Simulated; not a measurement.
**Mg2TiN2 under compression: one row to predict**

It was reached by relaxing an invented guess, and it needn't be the stable form of this composition.

Level of theory: DFT PBE, scalar-relativistic, plane waves, PAW. Cutoff 420 eV, Γ-centred 12×12×4 mesh (5-atom cell), Gaussian smearing of 0.10 eV, no spin polarisation.

```
Mg Ti N
1.0
     3.05229    0.00000    0.00000
    -1.52615    2.64336    0.00000
     0.00000    0.00000    7.58927
Mg Ti N
2 1 2
Direct
  0.66667 0.33333 0.82066
  0.33333 0.66667 0.17934
  0.00000 0.00000 0.50000
  0.66667 0.33333 0.34337
  0.33333 0.66667 0.65663
```

The cell was set to several volumes, with shape and atoms relaxed at each where symmetry leaves them free. Pressure is positive in compression, and energies count from the lowest row. No row has a gap on its mesh.

| row | V (Å³/atom) | P (GPa) | ΔE (meV/atom) |
| --- | --- | --- | --- |
| 1 | 10.777 | 19.70 | 80.2 |
| 2 | 11.144 | ? | ? |
| 3 | 11.512 | 8.22 | 17.7 |
| 4 | 11.879 | 3.76 | 4.1 |
| 5 | 12.247 | 0.00 | 0.0 |
| 6 | 12.614 | -3.14 | 3.8 |
| 7 | 12.981 | -5.74 | 14.1 |
| 8 | 13.471 | -8.42 | 35.9 |

Task: Find B = −V·ΔP/ΔV from rows 4 and 6 and from rows 1 and 3, and from the two its slope B′ and its value B0 at zero pressure.

Result: Rows 4 and 6 give −(11.879 + 12.614)/2 × (-3.14 − (3.76))/(12.614 − 11.879) = 115.0 GPa at a mean pressure of 0.31 GPa. Rows 1 and 3 give −(10.777 + 11.512)/2 × (8.22 − (19.70))/(11.512 − 10.777) = 174.1 GPa at a mean pressure of 13.96 GPa. So B′ = (174.1 − 115.0)/(13.96 − (0.31)) = 4.33 and B0 = 115.0 − 4.33 × (0.31) = 113.7 GPa. A third-order Birch–Murnaghan fit to all the energies gives B0 = 113.2 GPa and B′ = 4.9.

Task: Estimate the pressure and energy of row 2.

Result: From row 5, V0 = 12.247 × (1 + (0.00)/113.7) = 12.247 Å³/atom. Murnaghan's form P = (B0/B′)·[(V0/V)^B′ − 1] gives (113.7/4.33) × [(12.247/11.144)^4.33 − 1] = 13.26 GPa; the computed pressure is 13.49 GPa, so the estimate is off by -0.23 GPa. The work of compression from row 3, with the mean of the two pressures, gives ΔE = 17.7 + (13.26 + 8.22)/2 × (11.512 − 11.144)/160.2 × 1000 = 42.4 meV/atom (1 eV/Å³ = 160.2 GPa); the computed value is 42.4 meV/atom.

All volumes keep the k mesh of the relaxed cell. A later test with randomly moved atoms came back to the same energy, though modes that don't fit the test's cell weren't probed.

Wall-clock times with 5 atoms in the input, where recorded: PBE fixed-volume relaxation (7 runs), 25 to 43 s each; PBE cell relaxation (2 runs), 41 to 43 s each. They ran on one thread of Intel Xeon at 2.7 GHz. Launch command: `dft run input.yaml --threads 1 --pin off --max-ram 2560MiB --backend cpu --events-out ev --progress --plain --runs-dir out`. Each time covers all that its run computed. The hosts were shared, so the times are rough. The program was a development build.
